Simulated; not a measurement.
Computed with an electronic-structure code, DFT PBE, scalar-relativistic, plane waves, PAW. All cells share a 420 eV cutoff and Γ-centred k meshes spaced about 0.3 Å⁻¹ or finer (0.25 for metals, 2π included). No spin polarisation.

These are static total energies at zero pressure.

Two forms of TaMo2C3 were relaxed alike.

1.

```
Ta Mo C
1.0
     2.95629    0.00000    0.00000
    -1.47815    2.56022    0.00000
     0.00000    0.00000    8.54693
Ta Mo C
1 2 3
Direct
  0.00000 0.00000 0.00000
  0.00000 0.00000 0.33521
  0.00000 0.00000 0.66479
  0.33333 0.66667 0.17540
  0.33333 0.66667 0.82460
  0.33333 0.66667 0.50000
```

2.

```
Ta Mo C
1.0
     5.12507    0.00000    0.00000
    -2.56254    4.43844    0.00000
     0.00000    0.00000    2.84432
Ta Mo C
1 2 3
Direct
  0.00000 0.00000 0.00000
  0.66667 0.33333 0.00000
  0.33333 0.66667 0.00000
  0.34001 0.00000 0.50000
  0.65999 0.65999 0.50000
  0.00000 0.34001 0.50000
```

Problem. Which placement of the atoms is lower in energy, and by how much?

Solution. Cell 1 is lower, by 7 meV/atom. The two share one framework of sites and differ in which element sits where. Cell 1 has Ta and Mo ordered on tungsten carbide sites, space group P-6m2 (No. 187), 10.8 Å³/atom and no gap on its mesh; cell 2 has Ta and Mo ordered on tungsten carbide sites, space group P-62m (No. 189), 10.8 Å³/atom and no gap. Counting C atoms around Mo and Ta (those within 1.25 times the shortest such distance or 1.15 times the sum of covalent radii), cell 1 and cell 2 both have Ta 6, Mo 6. Both come from trial cells of a structure search, whose lowest cell (P6_3/mmc, 10.7 Å³/atom) lies 94 meV/atom below the lower of the two.

For metals, differences of a few meV/atom aren't resolved. These runs have no spin–orbit coupling, which can matter for Ta. Trial moments fell under 0.15 μB along the way in P-6m2 and P-62m; another start might hold them. Cells relaxed within their symmetry can be saddle points.

Wall-clock times, where recorded: PBE single point (2 runs, 6 atoms), 14 to 30 s each; PBE cell relaxation (3 runs, 6 to 12 atoms), 63 s to 2.3 min each. They ran on one thread of Intel Xeon Platinum 8259CL (Skylake/Cascade Lake). Launch command: `dft run input.yaml --threads 1 --pin off --max-ram 2560MiB --backend cpu --events-out ev --progress --plain --runs-dir out`. This isn't a like-for-like benchmark. The hosts were shared with other jobs. The program was a development build.
